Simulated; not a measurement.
# Structure search for HfSnSe₄

Method: DFT PBE, scalar-relativistic, plane waves, PAW. Settings: cutoff 420 eV, Γ-centred meshes spaced at most about 0.3 Å⁻¹, and about 0.25 Å⁻¹ or finer for metals (2π included), Gaussian smearing. No spin polarisation.

The zero of energy is the elements' standard structures at the same level; no fitted shifts are applied. The references include grey tin.

These are static total energies at zero pressure. The comparison covers the computed candidates alone. Weakly bound directions are ill-defined at this level, which has no dispersion term (P-3m1), and this can change margins and order among such cells. These runs have no spin–orbit coupling, which can matter for Hf. Kohn–Sham gaps at this level usually fall short of measured ones. The zero gap of P4/mmm, F-43m may come from the functional, which often closes small gaps. The reference form of Se is held partly by dispersion forces, which this level lacks.

Invented guesses were relaxed alike, and ends that match in structure were merged. ΔE counts from the first row. Coordination counts Se atoms around Hf and Sn (those within 1.25 times the shortest such distance or 1.15 times the sum of covalent radii; a plus sign parts nearer from farther groups; the shortest distance is added where it is long for a bond). The ends were matched against large subsets of the Crystallography Open Database and the Materials Project, so a missing match doesn't prove that a structure is unreported.

| # | reached from | type and space group | atoms | Å³/atom | coordination | ΔE (meV/atom) | gap on mesh (eV) | in databases |
| --- | --- | --- | --- | --- | --- | --- | --- | --- |
| 1 | ZrTiS4 type (P-3m1) | P-3m1 (No. 164) | 6 | 29.7 | Hf 6, Sn 6 | 0 | 0.46 | no match |
| 2 | NaYF4 type (P4/mmm) | P4/mmm (No. 123) | 6 | 25.3 | Hf 8, Sn 8 | 302 | 0.00 | no match |
| 3 | random cell | P6/mmm (No. 191) | 6 | 36.0 | Hf 8, Sn 2 | 680 | 0.00 | no match |
| 4 | TiVB4 type (P6/mmm) | P6/mmm (No. 191) | 6 | 21.9 | Hf 12, Sn 12 from 3.4 Å | 826 | 0.00 | no match |
| 5 | CeAlNi4 type (P-6m2) | P-6m2 (No. 187) | 6 | 26.1 | Hf 3, Sn 3+6 | 1240 | 0.00 | no match |
| 6 | TlClO4 type (F-43m) | F-43m (No. 216) | 6 | 41.4 | Hf 12 from 4.1 Å, Sn 4 | 1868 | 0.00 | no match |

The lowest: Space group P-3m1 (No. 164), trigonal, a = 3.821 Å, c = 14.109 Å. Hf has 6 Se at 2.70 Å; Sn is surrounded by 6 Se at 2.73 Å; Se on its first site has 3 Sn at 2.73 Å; Se on its second site has 3 Hf at 2.70 Å. Its energy over the elements is −0.839 eV/atom. Whether it is stable depends on the other phases of the system, which aren't compared here. An observed structure of this formula, if there is one, may be missing.

```
Hf Sn Se
1.0
     3.82071    0.00000    0.00000
    -1.91035    3.30883    0.00000
     0.00000    0.00000   14.10920
Hf Sn Se
1 1 4
Direct
  0.00000 0.00000 0.50000
  0.00000 0.00000 0.00000
  0.66667 0.33333 0.88580
  0.66667 0.33333 0.38976
  0.33333 0.66667 0.61024
  0.33333 0.66667 0.11420
```

The second: Space group P4/mmm (No. 123), tetragonal, a = 4.639 Å, c = 7.048 Å. Hf has 8 Se at 2.81 Å; Sn is surrounded by 8 Se at 3.02 Å; around Se lie 2 Hf at 2.81 Å, 2 Sn at 3.02 Å and 5 Se at 3.18–3.28 Å. Counting Se atoms around Hf and Sn, the first has Hf 6, Sn 6 and the second has Hf 8, Sn 8. Shaken at random and relaxed again, row 1 came back. Cells without such a test can be saddle points.

```xyz
6
Lattice="4.6387 0.0000 0.0000 0.0000 4.6387 0.0000 0.0000 0.0000 7.0481" Properties=species:S:1:pos:R:3 pbc="T T T"
Hf    0.0000    0.0000    0.0000
Sn    2.3193    2.3193    3.5240
Se    2.3193    0.0000    5.4563
Se    0.0000    2.3193    1.5917
Se    2.3193    0.0000    1.5917
Se    0.0000    2.3193    5.4563
```

Some types were kept out of the candidates beforehand, so the set may lack a known form.
